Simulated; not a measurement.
# Kick test of a cell of Ag₂WS₄

The structure comes from a generated guess, relaxed at this level; another structure or a mixture of phases may lie lower.

Level of theory: DFT PBE, scalar-relativistic, plane waves, PAW. Settings: cutoff 420 eV, Γ-centred mesh 6×6×8 on the computed 7-atom cell, Gaussian smearing of 0.01 eV; no spin polarisation.

The cell below (7 atoms, space group P-42m (No. 111)) is relaxed within its symmetry.

```yaml
crystal:
  lattice:
    - [5.76533, 0.00000, 0.00000]
    - [0.00000, 5.76533, 0.00000]
    - [0.00000, 0.00000, 5.47974]
  atoms:
    - { symbol: Ag, position: [0.00000, 0.50000, 0.50000] }
    - { symbol: Ag, position: [0.50000, 0.00000, 0.50000] }
    - { symbol: W, position: [0.00000, 0.00000, 0.00000] }
    - { symbol: S, position: [0.77078, 0.77078, 0.21892] }
    - { symbol: S, position: [0.22922, 0.77078, 0.78108] }
    - { symbol: S, position: [0.22922, 0.22922, 0.21892] }
    - { symbol: S, position: [0.77078, 0.22922, 0.78108] }
```

For the test it was strained at random (σ = 1.5 % a component), the atoms were moved at random (σ = 0.15 Å), and all was relaxed again on a coarse 4×4×4 mesh (in the run’s order of axes) with 0.20 eV smearing, with no symmetry imposed.

These runs have no spin–orbit coupling, which can matter for W.

Problem. What happens?

Solution. It returns, within 1 meV/atom of the unmoved cell on that mesh and with the same symmetry when read at 0.1 Å (Cm at 0.01 Å, so small strains and shifts remain). No instability shows in this cell; modes of other wave vectors, which need another repeat, aren't tested.

Wall times with 7 atoms in the input, where recorded: PBE single point, 12 s; PBE cell relaxation (2 runs), 2.5 to 3.2 min each. They ran on one thread of Intel Xeon Platinum 8259CL (Skylake/Cascade Lake). Launch command: `dft run input.yaml --threads 1 --pin off --max-ram 2560MiB --backend cpu --events-out ev --progress --plain --runs-dir out`. Each time covers all that its run computed. The hosts were shared with other jobs. The program was a development build.
